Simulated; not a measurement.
Ga2AsP (ordering on wurtzite) by several functionals

All numbers come from a plane-wave code. (Calculated; spin-unpolarised; the phase may be known or hypothetical.)

Ga2AsP, ordered on the wurtzite lattice (Cm) with 8 atoms a cell, relaxed with r2SCAN. Space group Cm (No. 8), monoclinic; conventional cell a = 14.586 Å, b = 3.919 Å, c = 6.782 Å, β = 117.7°, 21.46 Å³ an atom. P has 4 Ga at 2.38–2.39 Å; P has 4 Ga at 2.36–2.39 Å; Ga has 3 P at 2.39 Å and 1 As at 2.45 Å; Ga has 2 P at 2.38–2.39 Å and 2 As at 2.43 Å; As has 4 Ga at 2.43–2.44 Å; As has 4 Ga at 2.42–2.45 Å; Ga has 1 P at 2.36 Å and 3 As at 2.42–2.44 Å; Ga has 2 P at 2.38 Å and 2 As at 2.43–2.44 Å.

```
CELL_PARAMETERS angstrom
7.29810 -1.95940 0.02893
7.29810 1.95940 0.02893
-3.18008 0.00000 5.99048
ATOMIC_POSITIONS crystal
P 0.00158 0.00158 0.66737
P 0.74871 0.74871 0.08241
Ga 0.18656 0.18656 0.85808
Ga 0.93366 0.93366 0.27380
As 0.49897 0.49897 0.16694
As 0.25192 0.25192 0.58467
Ga 0.68781 0.68781 0.34921
Ga 0.44080 0.44080 0.76751
```

Band edges at fixed r2SCAN geometry:
```json
{"level": "PBE", "k mesh": "8×8×4", "gap (eV)": "0.98", "kind": "direct", "edges": "Γ", "least direct gap (eV)": "0.98", "rough cost": "2.3 core-minutes"}
{"level": "r2SCAN", "k mesh": "8×8×4", "gap (eV)": "1.35", "kind": "direct", "edges": "Γ", "least direct gap (eV)": "1.35", "rough cost": "3 core-minutes"}
{"level": "HSE06", "k mesh": "4×4×4", "gap (eV)": "1.76", "kind": "direct", "edges": "Γ", "least direct gap (eV)": "1.76", "rough cost": "24 core-minutes"}
{"level": "PBE0", "k mesh": "4×4×4", "gap (eV)": "2.40", "kind": "direct", "edges": "Γ", "least direct gap (eV)": "2.40", "rough cost": "23 core-minutes"}
```
PBE: smearing of 0.02 eV; the others have fixed occupations.
Wave cutoffs: 420 eV, 500 eV (r2SCAN).
Costs come from shared machines and give only the order; PBE's includes the band path. The runs had 4 threads of Arm Neoverse V1 (shared host).

With HSE06 the gap is 1.76 eV and direct, at Γ. With r2SCAN, at Γ the top three valence levels group as 1+1+1 from the top, spread over 209 meV.

r2SCAN covers 47 % of the step from PBE to HSE06, while HSE06 needs about 7 times r2SCAN's rough cost (on a coarser mesh). All these functionals give a gap of the same kind, direct.

Spin-orbit coupling is left out.

The splittings at Γ are without spin-orbit coupling, which is tenths of an eV in such compounds, regroups them and changes the shifts of the gap.
